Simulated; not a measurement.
Level of theory: DFT PBE, scalar-relativistic, plane waves, PAW. All cells share a 420 eV cutoff and Γ-centred k meshes spaced about 0.3 Å⁻¹ or finer (0.25 for metals, 2π included). No spin polarisation.

These are static total energies at zero pressure.

Two relaxed structures of Zn2SbO4:

A.

```xyz
7
Lattice="5.1244 0.0000 0.0000 0.0000 3.4852 0.0000 -2.1573 0.0000 5.1287" Properties=species:S:1:pos:R:3 pbc="T T T"
Zn    2.7304    0.0000    4.6615
Zn    2.8383    1.7426    0.7664
Sb    0.0021    1.7426    2.7304
O    -0.6446    0.0000    3.7050
O     1.6303    1.7426    3.9136
O     3.7504    0.0000    1.1321
O     0.9193    1.7426    0.9902
```

B.

```xyz
7
Lattice="1.6864 0.9737 11.9152 -1.6864 0.9737 11.9152 0.0000 -1.9473 11.9152" Properties=species:S:1:pos:R:3 pbc="T T T"
Zn    0.0000    0.0000   30.9201
Zn    0.0000    0.0000    4.8255
Sb    0.0000    0.0000    0.0000
O     0.0000    0.0000    7.1574
O     0.0000    0.0000   28.5882
O     0.0000    0.0000   12.8984
O     0.0000    0.0000   22.8472
```

Task: Which form is favoured at zero pressure, and by what margin per atom?

Result: B is lower, by 19 meV/atom. A has space group Pm (No. 6), 13.1 Å³/atom and no gap on its mesh; B has space group R-3m (No. 166), 16.8 Å³/atom and no gap. Counting O atoms around Sb and Zn (those within 1.25 times the shortest such distance or 1.15 times the sum of covalent radii, 1.27 where that leaves under three; a plus sign parts nearer from farther groups; a slash parts the counts of unlike sites), A has Zn 2+2/3+1, Sb 4 and B has Zn 3+1, Sb 6. In A, around Zn on its first site lie 2 O at 1.96–1.99 Å and 2 O at 2.19 Å; Sb has 4 O at 1.97–2.10 Å; O on its first site has 1 Zn at 1.99 Å and 2 Sb at 2.10 Å; 4 more sites not described. In B, Zn has 3 O at 1.95 Å and 1 O at 2.33 Å; around Sb lie 6 O at 2.18 Å; O on its first site has 3 Zn at 1.95 Å and 1 Zn at 2.33 Å; 1 more site not described. Both come from trial cells of a structure search.

The k mesh leaves some 4 meV/atom of noise in the energy of each metallic cell. No dispersion correction is applied, so the spacing and binding between layers, chains or molecules are poorly described (R-3m), and this can change margins and order among such cells. These runs have no spin–orbit coupling, which can matter for Sb. In Pm, R-3m an odd number of electrons in the primitive cell allows no gap without spin; a larger cell or a magnetic state could open one. Cells relaxed within their symmetry can be saddle points.

Cost: of two of the runs behind this (PBE cell relaxation; inputs of 7 atoms), the shorter needed 5 min of wall time and the longer 11 min, on one thread of Arm Neoverse N1. Launch command: `dft run input.yaml --threads 1 --pin off --max-ram 2560MiB --backend cpu --events-out ev --progress --plain --runs-dir out`. The hosts were shared with other jobs. The program was a development build.
